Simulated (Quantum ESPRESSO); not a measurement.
# AlCl2 in Quantum ESPRESSO: the effect of functional

AlCl2:

```
Al Cl
1.0
     3.62912   -1.77455    0.00000
     3.62912    1.77455    0.00000
    -0.70442    0.00000    6.26642
Al Cl
1 2
Direct
  0.00000 0.00000 0.00000
  0.64577 0.64577 0.23323
  0.35423 0.35423 0.76677
```

The cell was built by a generator and needn't be a form met in nature.

Alike in all runs:

```yaml
Program: Quantum ESPRESSO 7.5
Task: phonons
Cutoff: 612 eV
Density_cutoff: 4898 eV
k_mesh: 4 × 4 × 2, shifted
Occupations: fermi-dirac, width 0.05 eV
Spin: no spin polarisation
```

Each run relaxes the cell or the atoms first.

```csv
functional,potentials or basis,relaxed volume (Å³/atom),highest phonon frequency (cm⁻¹)
LDA,GBRV 1.5 LDA,21.97,293
PBE,GBRV 1.5 PBE,28.73,266
PW91,GBRV 1.5 PBE,29.35,266
vdW-DF-cx,GBRV 1.5 PBE,?,?
```

Q: What does the run with functional vdW-DF-cx give?

A: Relaxed volume 23.90 Å³/atom; highest phonon frequency 263 cm⁻¹.

Caveats: all runs use coarse meshes; the mesh is thin for the phonons of a metal; an odd number of electrons without spin polarisation forces a metal; a magnetic or distorted state may lie lower; the layers were relaxed without a dispersion term, so their spacing and the soft interlayer modes are unreliable (some runs); some modes are imaginary (some runs); this functional lacks dispersion, which binds the layers, so the pressure and a relaxed spacing across them are unreliable (some runs); the potentials were made for another functional, which shifts forces and pressure (some runs).

Wall time of the runs: PBE phonon run, 3.1 min; LDA phonon run, 3.2 min; PW91 phonon run, 3.2 min; vdW-DF-cx phonon run, 6.7 min. They ran on 4 MPI ranks of AMD EPYC 7R43 (Zen 3). This isn't a like-for-like benchmark. The hosts were shared with other jobs, which can slow a run.
